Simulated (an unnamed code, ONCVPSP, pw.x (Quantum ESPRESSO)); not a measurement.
# What a changed setting does to a pw.x run (bcc Ga)

Potential: optimised norm-conserving Vanderbilt (ONCV), ONCVPSP 4.0.1.1 (patched build), PBEsol; core [Ar] 3d10, reference 4s2 4p1; waves: 4s: rc 1.45 bohr, ncon 3, nbas 7, qcut 4 1/bohr, 2 projectors, debl 3.4 Ha; 4p: rc 2.65 bohr, ncon 3, nbas 6, qcut 3.3 1/bohr, 2 projectors, debl 4 Ha; d scattering state at 0.05 Ha: rc 2.45 bohr, ncon 4, nbas 8, qcut 4.3 1/bohr, 1 projector; local part: polynomial inside 1.40 bohr (lpopt 5, dvloc0 3 Ha); core correction: none.

The reference run (k-mesh 14³, cutoffs 45/180 Ry, Fermi–Dirac 0.01 Ry, mixing_beta 0.4, conv_thr 1e-9, no spin) gives -0.12 GPa at 18.120 Å³/atom, where all-electron LAPW gives -0.58 GPa. This run, with its own iteration cap, changes input_dft to pbee, a wrong or extreme entry chosen on purpose.

```
&control
  calculation='scf', prefix='x', pseudo_dir='./', outdir='./tmp', tstress=.true., disk_io='none'
/
&system
  ibrav=0, nat=1, ntyp=1, ecutwfc=45, ecutrho=180, nbnd=8,
  occupations='smearing', smearing='fd', degauss=0.01, input_dft='pbee'
/
&electrons
  conv_thr=1e-09, mixing_beta=0.4, electron_maxstep=70
/
ATOMIC_SPECIES
Ga 1.0 Ga.UPF
CELL_PARAMETERS angstrom
  -1.65462431 1.65462431 1.65462431
  1.65462431 -1.65462431 1.65462431
  1.65462431 1.65462431 -1.65462431
ATOMIC_POSITIONS crystal
Ga 0.0000 0.0000 0.0000
K_POINTS automatic
14 14 14 0 0 0
```

```bash
pw.x < Ga.scf.in > Ga.scf.out
```

Q: How does the run end?

A: It converges in 6 iterations; the free energy moves by +21.25 eV/atom and the pressure by +52.14 GPa. The name is a misspelling that pw.x reads only in part, so most of exchange and correlation is missing and the result is not meaningful.

```
Exchange-correlation= PBEE
     Message from routine setup:
     using ibrav=0 with symmetry is DISCOURAGED, use correct ibrav instead
     lattice parameter (alat)  =       5.4158  a.u.
     unit-cell volume          =     122.2798 (a.u.)^3
     number of electrons       =         3.00
     number of Kohn-Sham states=            8
     kinetic-energy cutoff     =      45.0000  Ry
     charge density cutoff     =     180.0000  Ry
     scf convergence threshold =      1.0E-09
     Exchange-correlation= PBEE
     number of k points=   104  Fermi-Dirac smearing, width (Ry)=  0.0100
     iteration #  1     ecut=    45.00 Ry     beta= 0.40
     total energy              =      -2.88364776 Ry
     estimated scf accuracy    <       0.00588913 Ry
     iteration #  2     ecut=    45.00 Ry     beta= 0.40
     total energy              =      -2.88247670 Ry
     estimated scf accuracy    <       0.00152244 Ry
     iteration #  3     ecut=    45.00 Ry     beta= 0.40
     total energy              =      -2.88271559 Ry
     estimated scf accuracy    <       0.00000155 Ry
     iteration #  4     ecut=    45.00 Ry     beta= 0.40
     c_bands:  1 eigenvalues not converged
     c_bands:  1 eigenvalues not converged
     total energy              =      -2.88271810 Ry
     estimated scf accuracy    <       0.00000025 Ry
     iteration #  5     ecut=    45.00 Ry     beta= 0.40
     total energy              =      -2.88271815 Ry
     estimated scf accuracy    <          8.5E-09 Ry
     iteration #  6     ecut=    45.00 Ry     beta= 0.40
     the Fermi energy is    15.2999 ev
!    total energy              =      -2.88271815 Ry
     estimated scf accuracy    <          2.9E-10 Ry
     smearing contrib. (-TS)   =      -0.00170416 Ry
     The total energy is F=E-TS. E is the sum of the following terms:
     one-electron contribution =       2.34818887 Ry
     hartree contribution      =       0.01213571 Ry
     xc contribution           =      -0.00383699 Ry
     ewald contribution        =      -5.23750158 Ry
     convergence has been achieved in   6 iterations
          total   stress  (Ry/bohr**3)                   (kbar)     P=      520.12
     Message from routine punch:
     Nothing written, as per user request (disk_io='none')
```

The run took about 10 s on one core of a shared host (Neoverse-N1, 64 threads, 124 GiB, load 58).

The version of Quantum ESPRESSO was 7.5.
